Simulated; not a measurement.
An ordered 4-atom cell of Ag2BrCl on the rocksalt lattice (R-3m), relaxed with r2SCAN. The symmetry is R-3m (No. 166, trigonal); conventional cell a = 4.015 Å, c = 19.552 Å, 22.75 Å³ an atom. Cl is surrounded by 6 Ag at 2.79 Å; Br is surrounded by 6 Ag at 2.87 Å; Ag is surrounded by 3 Cl at 2.79 Å and 3 Br at 2.87 Å.

The axes x, y and z are those of this cell:
```
CELL_PARAMETERS angstrom
2.00768 1.15914 6.51735
-2.00768 1.15914 6.51735
0.00000 -2.31827 6.51735
ATOMIC_POSITIONS crystal
Cl 0.00000 0.00000 0.00000
Br 0.50000 0.50000 0.50000
Ag 0.25361 0.25361 0.25361
Ag 0.74639 0.74639 0.74639
```

Unstrained: The PBE gap is direct at Γ: 0.740 eV. With r2SCAN the gap is 1.324 eV and direct, at Γ. Meshes: PBE 8×8×8, r2SCAN 8×8×8. Strains are changes of length per length. After each strain the atoms were relaxed again with r2SCAN within the symmetry that the strain leaves, so tilts or polar shifts that break it weren't tested; points keep the names that they have in the unstrained zone. The cell comes from a prototype generator: it can be a known phase or a hypothetical one. Spin polarisation is off.

Question: Estimate what uniaxial +2.76 % along z, other directions held does to the gap.

Answer: PBE: the gap goes from 0.740 to 0.761 eV (+0.021 eV). r2SCAN: the gap goes from 1.324 to 1.339 eV (+0.015 eV). The r2SCAN energy rises by 3.1 meV an atom.

The runs are scalar-relativistic, without spin-orbit coupling.

Wall times with 4 atoms in the input: PBE single point, 11 s on 4 threads; PBE band structure, 25 s on 2 threads; r2SCAN single point (2 runs), 18 to 43 s each on 2 to 4 threads; r2SCAN relaxation, 83 s on 2 threads; PBE relaxation, 1.9 min on 2 threads. The processor wasn't recorded. The times give a sense of scale, and aren't a controlled comparison. The program was a development build.
